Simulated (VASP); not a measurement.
# PbO₂: band structure

PbO₂, P4_2/mnm (no. 136), 6 atoms in the cell. PBEsol, spin-orbit coupling; PAW potentials Pb_d, O (PBE set).

What the run is for: bands; k points a path segment: 32; Route: KPOINTS_OPT.

## Input

INCAR:
```
SYSTEM = PbO2
ALGO     = Normal         ! electronic algorithm
EDIFF    = 1E-7           ! SCF threshold, eV
EFERMI   = MIDGAP       
ENCUT    = 640            ! plane-wave cutoff, eV
GGA      = PS             ! functional
GGA_COMPAT= .False.      
ISMEAR   = 0              ! smearing method
KPAR     = 4            
LASPH    = .True.         ! aspherical terms in the spheres
LCHARG   = .False.        ! write CHGCAR
LORBIT   = 11             ! projections on sites
LREAL    = .False.        ! projectors in reciprocal space
LSORBIT  = .True.         ! spin-orbit coupling
LWAVE    = .False.        ! write WAVECAR
MAGMOM   = 0 0 0 0 0 0 0 0 0 0 0 0 0 0 0 0 0 0 ! initial moments
NBANDS   = 104            ! bands
NELM     = 200            ! most SCF steps
PREC     = Accurate       ! precision mode
SIGMA    = 0.03           ! smearing width, eV
```

KPOINTS:
```
Automatic mesh
0
Gamma
  6 6 8
  0 0 0
```

KPOINTS_OPT:
```
path GXMGZRAZ,XR,MA
32
line-mode
reciprocal
 0.0000000000  0.0000000000  0.0000000000  G
 0.0000000000  0.5000000000  0.0000000000  X

 0.0000000000  0.5000000000  0.0000000000  X
 0.5000000000  0.5000000000  0.0000000000  M

 0.5000000000  0.5000000000  0.0000000000  M
 0.0000000000  0.0000000000  0.0000000000  G

 0.0000000000  0.0000000000  0.0000000000  G
 0.0000000000  0.0000000000  0.5000000000  Z

 0.0000000000  0.0000000000  0.5000000000  Z
 0.0000000000  0.5000000000  0.5000000000  R

 0.0000000000  0.5000000000  0.5000000000  R
 0.5000000000  0.5000000000  0.5000000000  A

 0.5000000000  0.5000000000  0.5000000000  A
 0.0000000000  0.0000000000  0.5000000000  Z

 0.0000000000  0.5000000000  0.0000000000  X
 0.0000000000  0.5000000000  0.5000000000  R

 0.5000000000  0.5000000000  0.0000000000  M
 0.5000000000  0.5000000000  0.5000000000  A
```

POSCAR:
```
PbO2
1.0
    4.9949598700      0.0000000000      0.0000000000
    0.0000000000      4.9949598700      0.0000000000
    0.0000000000      0.0000000000      3.4090009600
Pb O
2 4
Direct
    0.5000000000      0.5000000000      0.5000000000
    0.0000000000      0.0000000000      0.0000000000
    0.6925710400      0.6925710400      0.0000000000
    0.8074289600      0.1925710400      0.5000000000
    0.1925710400      0.8074289600      0.5000000000
    0.3074289600      0.3074289600      0.0000000000
```

Commands:
```
cat potpaw_PBE.64/Pb_d/POTCAR potpaw_PBE.64/O/POTCAR > POTCAR
mpirun -np 4 vasp_ncl > vasp.out
```

## Result

- Smallest gap over path and mesh (eV): 0.005
- Fermi level (eV): 4.052

Limits: PBEsol gaps are mostly well below measured ones.

VASP 6.6.1 took 963 s on 4 cores (Intel Xeon 6975P-C (Granite Rapids)), a shared host.
